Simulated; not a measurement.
Unnamed-code input

```yaml
crystal:
  lattice:
    - [-1.6907859153, 1.6907859153, 1.6907859153]
    - [1.6907859153, -1.6907859153, 1.6907859153]
    - [1.6907859153, 1.6907859153, -1.6907859153]
  atoms:
    - { symbol: Ge, position: [0.0, 0.0, 0.0] }
hamiltonian:
  xc: hse06
  pseudopotentials:
    kind: paw
    paw:
      Ge: "pseudopotentials/Ge.paw"
basis:
  ecutwfc: 420
  fft_grid_basis: typed
kpoints:
  mp_grid: { grid: [7, 7, 7], shift: [0, 0, 0] }
magnetization:
  spin_polarized: false
scf:
  occupations: { method: fermi_dirac, width: 0.1 }
```

and its output:

```
Engine: dft, aarch64-unknown-linux-gnu
Pseudopotentials: kind: paw
Pseudopotential: Ge, paw, valence charge 14, recommended cutoff 420 eV (normal) 
Functional definition: HSE06
  parameter a = 0.25
  parameter omega = 0.11/bohr
  exchange = pbe_x - a*pbe_x_sr(omega) + a*exact_x_sr(omega)
  correlation = pbe_c
Crystal: 1 atoms, lattice volume = 19.334 Å³
Basis set: ecut = 420 eV, 369 PW (Γ)
Bands: 11, of which v1, the nominal top of the filled ones, is band 7 counted from 1 (6 counted from 0)
Symmetry: 48 space group operations
Space group: Im-3m (ITA 229), of the structure as read, at distance tolerance 2.7e-5 Å
k-points: 20 of 343
Non-local potential: Ge, projectors of the file, l = 0: 2, l = 1: 2, l = 2: 3, l = 3: 1
PAW form: soft (Blöchl's): semilocal exchange-correlation on the pseudo side does not see the compensation charge
PAW frozen core: Ge, regenerated for the run's functional, and the local potential with it (the file was generated under x = pbe(κ = 0.804, μ = 0.2195149727645171), c = pbe(β = 0.06672455060314922))
PAW one-centre angular grid: Ge, 590 points (default); XC on 64 Gauss nodes
Initial density: superposition of atomic densities (neutral atoms: chi_scale 0, normalization atom), corrected by the library's trained network
Initial wavefunctions: pseudopotential atomic-orbital guess
Functional: x = pbe(κ = 0.804, μ = 0.2195149727645171), c = pbe(β = 0.06672455060314922), warm-up for x = pbe(κ = 0.804, μ = 0.2195149727645171) + 0.25 (exact − pbe) at short range (hse, ω = 0.20786987370883472 Å⁻¹), c = pbe(β = 0.06672455060314922); HSE06 as pw.x's `hse` composes it (authors' and Libxc's form: `xc: wpbeh`)
SCF iter   1: F=—  HF=-4294.683965 eV  |F-HF|=—  |Δ(HF+E_count)|=         —  Δρ=7.51e-4  dr2=3.53e-5  ethr=1.77e-3  ⟨swp⟩=6.8  Hψ=891  notcnv=0
SCF iter   2: F=—  HF=-4294.684065 eV  |F-HF|=—  |Δ(HF+E_count)|=   9.93e-5  Δρ=3.70e-4  dr2=8.81e-6  ethr=2.52e-7  ⟨swp⟩=4.0  Hψ=603  notcnv=0
iter 3 solved again at ethr=5.74e-9 eV; its pass at ethr=6.29e-8 eV (dr2=8.04e-7 eV) is discarded
SCF iter   3: F=—  HF=-4294.684087 eV  |F-HF|=—  |Δ(HF+E_count)|=   2.25e-5  Δρ=1.14e-4  dr2=8.27e-7  ethr=5.74e-9  ⟨swp⟩=2.0  Hψ=776  notcnv=0
SCF iter   4: F=—  HF=-4294.684089 eV  |F-HF|=—  |Δ(HF+E_count)|=   1.82e-6  Δρ=6.10e-6  dr2=3.99e-9  ethr=5.74e-9  ⟨swp⟩=3.0  Hψ=448  notcnv=0
SCF iter   5: F=-4294.684089 eV  HF=-4294.684089 eV  |F-HF|=6.14e-10  |Δ(HF+E_count)|=   3.31e-9  Δρ=1.97e-6  dr2=3.50e-10  ethr=2.85e-11  ⟨swp⟩=4.0  Hψ=572  notcnv=0
SCF 1 converged in 5 iterations: F = -4294.684089 eV  dr2 = 3.50e-10
Initial density: handed on by an earlier stage of this run
Initial wavefunctions: those handed on with the density
Functional: x = pbe(κ = 0.804, μ = 0.2195149727645171) + 0.25 (exact − pbe) at short range (hse, ω = 0.20786987370883472 Å⁻¹), c = pbe(β = 0.06672455060314922); HSE06 as pw.x's `hse` composes it (authors' and Libxc's form: `xc: wpbeh`)
Exchange kernel: α = 0.2500, screened, ω = 0.2079 Å⁻¹, Wigner–Seitz truncation, v(0) = 1045.2436 eV·Å³, q-mesh 7×7×7, nearest image of the exchange supercell L = 20.50 Å, pair-density grid 12×12×12, without the augmentation charges, whose exchange is taken in its separable form by FFT convolution over the k-point mesh (sized by the pseudopotential files, 16×16×16 at the most), smooth part of the exact exchange by density-matrix convolution
Frozen-core exchange: fock
iter 1 solved again at ethr=4.67e-5 eV; its pass at ethr=1.00e-1 eV (dr2=6.54e-3 eV) is discarded
SCF iter   1: F=—  HF=-4295.411167 eV  |F-HF|=—  |Δ(HF+E_count)|=         —  Δρ=1.25e-2  dr2=1.01e-2  ethr=4.67e-5  ⟨swp⟩=4.1  Hψ=1170  notcnv=0
SCF iter   2: F=—  HF=-4295.401355 eV  |F-HF|=—  |Δ(HF+E_count)|=   9.81e-3  Δρ=3.14e-3  dr2=1.00e-3  ethr=4.67e-5  ⟨swp⟩=3.0  Hψ=558  notcnv=0
SCF iter   3: F=—  HF=-4295.404205 eV  |F-HF|=—  |Δ(HF+E_count)|=   2.85e-3  Δρ=2.52e-3  dr2=4.19e-4  ethr=5.46e-6  ⟨swp⟩=3.0  Hψ=508  notcnv=0
SCF iter   4: F=—  HF=-4295.404098 eV  |F-HF|=—  |Δ(HF+E_count)|=   1.07e-4  Δρ=9.12e-4  dr2=6.71e-5  ethr=2.91e-6  ⟨swp⟩=2.0  Hψ=365  notcnv=0
SCF iter   5: F=-4295.404090 eV  HF=-4295.404090 eV  |F-HF|=1.10e-7  |Δ(HF+E_count)|=   7.67e-6  Δρ=2.54e-5  dr2=1.67e-6  ethr=3.97e-7  ⟨swp⟩=2.8  Hψ=399  notcnv=0
SCF 2 stopped early in 5 iterations: F = -4295.404090 eV  dr2 = 1.67e-6
hybrid outer 1: dexx = +3.243e-3 eV, tail = 2.14e-5 eV
Exchange kernel: α = 0.2500, screened, ω = 0.2079 Å⁻¹, Wigner–Seitz truncation, v(0) = 1045.2436 eV·Å³, q-mesh 7×7×7, nearest image of the exchange supercell L = 20.50 Å, pair-density grid 12×12×12, without the augmentation charges, whose exchange is taken in its separable form by FFT convolution over the k-point mesh (sized by the pseudopotential files, 16×16×16 at the most), smooth part of the exact exchange by density-matrix convolution
Frozen-core exchange: fock
SCF iter   1: F=—  HF=-4295.404199 eV  |F-HF|=—  |Δ(HF+E_count)|=         —  Δρ=1.41e-4  dr2=1.16e-6  ethr=7.65e-7  ⟨swp⟩=4.0  Hψ=542  notcnv=0
iter 2 solved again at ethr=5.02e-11 eV; its pass at ethr=7.77e-9 eV (dr2=7.03e-9 eV) is discarded
SCF iter   2: F=-4295.404198 eV  HF=-4295.404198 eV  |F-HF|=2.16e-8  |Δ(HF+E_count)|=   3.89e-7  Δρ=7.53e-6  dr2=6.50e-8  ethr=5.02e-11  ⟨swp⟩=3.1  Hψ=1012  notcnv=0  defer=1
SCF 3 converged in 2 iterations: F = -4295.404198 eV  dr2 = 6.50e-8
hybrid outer 2: dexx = +4.634e-7 eV, tail = 2.34e-7 eV, Δε = 3.03e-3 eV (about 3.95e-4 eV left of the loop's levels)
hybrid SCF converged: 2 outer / 7 inner (+5 warm-up), last move |dexx| = 4.63e-7 eV, tail = 2.34e-7 eV
Stability not checked: this state was not tested for a lower state beside it, because the functional holds exact exchange (a hybrid, or Hartree-Fock), whose exchange loop this test does not read (fock_operator; see scf.lower_state_search)
Free energy (F): -4295.404199 eV
Frozen-core exchange: fock
Harris-Foulkes:  -4295.404199 eV  (|F-HF|=2.16e-8)
Internal energy: -4295.386384 eV  (E = F + TS)
E sigma→0 (E₀):  -4295.395291 eV
Entropy (-TS):   -0.017815 eV (-17.815 meV/atom)
Fermi energy:    11.043743 eV
--- Per-component energies (eV) ---
  E_band       = -155.238326
  E_kinetic    = 108.776174
  E_local      = -2147.758415  (includes V_loc(G=0)·N_el)
  E_nonlocal   = 415.434227
  E_hartree    = 939.202396
  E_xc         = -60.851937
  E_vxc        = -51.793203  (∫ρ·V_xc dr)
  E_exx        = -54.094941  (= α·E_x^exact, valence–valence)
  E_paw        = -1977.038622  (= ΣΔE_a)
  E_vpaw       = -250.112611  (= ΣTr[D̂ρ^β])
  E_aug_tail   = 0.000251  (compensation charges beyond the density's cutoff)
  E_ewald      = -1518.690143
  E_core_change = -0.365374  (= ΣΔE_core)
  E_smearing   = -0.017815  (= −TS)
  E_closure    = -0.000000  (closes the sum)
  Σ components = -4295.404199   (vs F -4295.404199, Δ=0.00e0)
--- Band table (eV; the first three rows and the last of 20) ---
  k-point 0: bands = ["-17.4750", "-17.4750", "-17.4750", "-17.3954", "-17.3954", "-3.8613", "20.6691", "20.6691", "20.6691", "26.2822"]
  k-point 1: bands = ["-17.4801", "-17.4686", "-17.4516", "-17.4007", "-17.3962", "-3.2736", "17.0376", "19.0176", "20.1205", "23.9801"]
  k-point 2: bands = ["-17.4918", "-17.4619", "-17.4063", "-17.3987", "-17.3980", "-1.5122", "11.2968", "16.9038", "18.9761", "21.8732"]
  k-point 19: bands = ["-17.4847", "-17.4799", "-17.3686", "-17.3686", "-17.3664", "6.1259", "10.4862", "10.4862", "10.5079", "15.6591"]
  guard bands above this table: 1 of the run's 11 bands, where the rule asks 2: the bands that hold charge and the lowest empty level above them stay in the table. The solve was not asked for them (output.publish_guard_bands: true or output.eigenvalues: true publishes all)
```

Command:

```sh
dft run input.yaml --threads 4 --pin off --max-ram 8192MiB --backend cpu --events-out ev --progress --plain --runs-dir out
```

On 4 threads of Arm Neoverse N1 (shared host) this took about 5.8 s of wall time and 17 s of CPU time, with 0.84 GiB at the peak.
